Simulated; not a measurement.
A relaxed cell of PtS is given with its symmetry left out. The cell was found from a structure generator's guess, not taken from experiment.

These are results of DFT PBE, scalar-relativistic, plane waves, PAW, not measurements. Cutoff 420 eV, Γ-centred mesh, Gaussian smearing, no spin polarisation.

```
Pt S
1.0
     3.74214    0.00000    0.00000
    -1.87107    3.24079    0.00000
     0.00000    0.00000    5.56844
Pt S
2 2
Direct
  0.00000 0.00000 0.00000
  0.00000 0.00000 0.50000
  0.33333 0.66667 0.75000
  0.66667 0.33333 0.25000
```

Formation energies are uncorrected and refer to the elements' standard structures at the same level.

**Question.** What space group does it have?

**Answer.** P6_3/mmc (No. 194), the nickel arsenide type. Conventional cell: a = 3.742 Å, c = 5.568 Å. Pt has 6 S at 2.57 Å and 2 Pt at 2.78 Å; S has 6 Pt at 2.57 Å.

**Question.** How far does it lie from the elements in energy?

**Answer.** +0.08 eV/atom. The separate elements lie lower, so it is unstable against them.

**Question.** Is it a metal?

**Answer.** Yes, bands cross the Fermi level on the 15×15×8 mesh.

**Question.** From what recipe could a structure generator have reached it?

**Answer.** One such recipe: close-packed anion layers stacked AB, next cell at A, with sites between them filled layer by layer (P6_3/mmc, No. 194). Other recipes can lead to the same cell.

The last run used a 15×15×8 mesh (in the run's order of axes) for its 4-atom cell and Gaussian smearing of 0.10 eV. These runs have no spin–orbit coupling, which can matter for Pt. The reference form of S is held partly by dispersion forces, which this level lacks. Symmetry constrained the relaxation, so the result can be a saddle point.

Wall times with 4 atoms in the input, where recorded: PBE single point, 2 s; PBE cell relaxation (2 runs), 14 to 67 s each. They ran on one thread of Arm Neoverse V1. Launch command: `dft run input.yaml --threads 1 --pin off --max-ram 2048MiB --backend cpu --events-out ev --progress --plain --runs-dir out`. This isn't a like-for-like benchmark. The hosts were shared, so the times are rough. The program was a development build.
